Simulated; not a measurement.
## Structures of Li$_{2}$H$_{3}$: which is lowest?

Plane-wave DFT with scalar-relativistic PAW potentials, cutoff 420 eV, Γ-centred meshes chosen by cell and gap, Gaussian smearing with energies taken to zero width. Every cell was relaxed (cell and atoms) in a run of its own, within the symmetry of its start. Functional: PBE.

Relaxed structures (starts from databases or built by putting these elements on another compound's sites):
A. Pn-3m, 10 atoms in the computed cell, a = 4.405 Å; sites (symmetry × multiplicity) Li .-3m × 4, H -42.m × 6; start: built
B. P-3m1, 5 atoms in the computed cell, a = 3.271 Å, c = 3.948 Å; sites (symmetry × multiplicity) Li 3m. × 2, H -3m. × 1 + 3m. × 2; start: built
C. Amm2, 5 atoms in the computed cell, a = 3.933 Å, b = 2.980 Å, c = 6.353 Å; sites (symmetry × multiplicity) Li mm2 × 2 + mm2 × 2, H mm2 × 2 + mm2 × 2 + mm2 × 2; start: built
D. P4/mbm, 10 atoms in the computed cell, a = 5.386 Å, c = 2.625 Å; sites (symmetry × multiplicity) Li m.2m × 4, H 4/m.. × 2 + m.2m × 4; start: built

Task: Rank them by energy. Could pressure change the order?

Result:
| structure | group | E − E(lowest) (meV/atom) | V (Å³/atom) | gap on mesh (eV) |
| --- | --- | --- | --- | --- |
| C | Amm2 | 0.0 | 7.45 | 0.00 |
| B | P-3m1 | 45 | 7.31 | 0.00 |
| D | P4/mbm | 164 | 7.61 | 0.00 |
| A | Pn-3m | 194 | 8.55 | 0.00 |

C is lowest, 45 meV/atom under B. The two lowest differ in volume by under 3 %, too little for a first-order estimate of what pressure does to that pair (other pairs aren't weighed here); with rigid cells even 3 % in favour of the higher one would need about 33 GPa. Other structures may lie lower than all of these, and vibrations aren't counted.

Timing: 4 timed runs behind this (PBE cell relaxation; inputs of 5 to 10 atoms) took 7 to 90 s of wall time each, on one thread of Arm Neoverse V1. Launch command: `dft run input.yaml --threads 1 --pin off --max-ram 2560MiB --backend cpu --events-out ev --progress --plain --runs-dir out`. The hosts were shared with other jobs. The program was a development build.
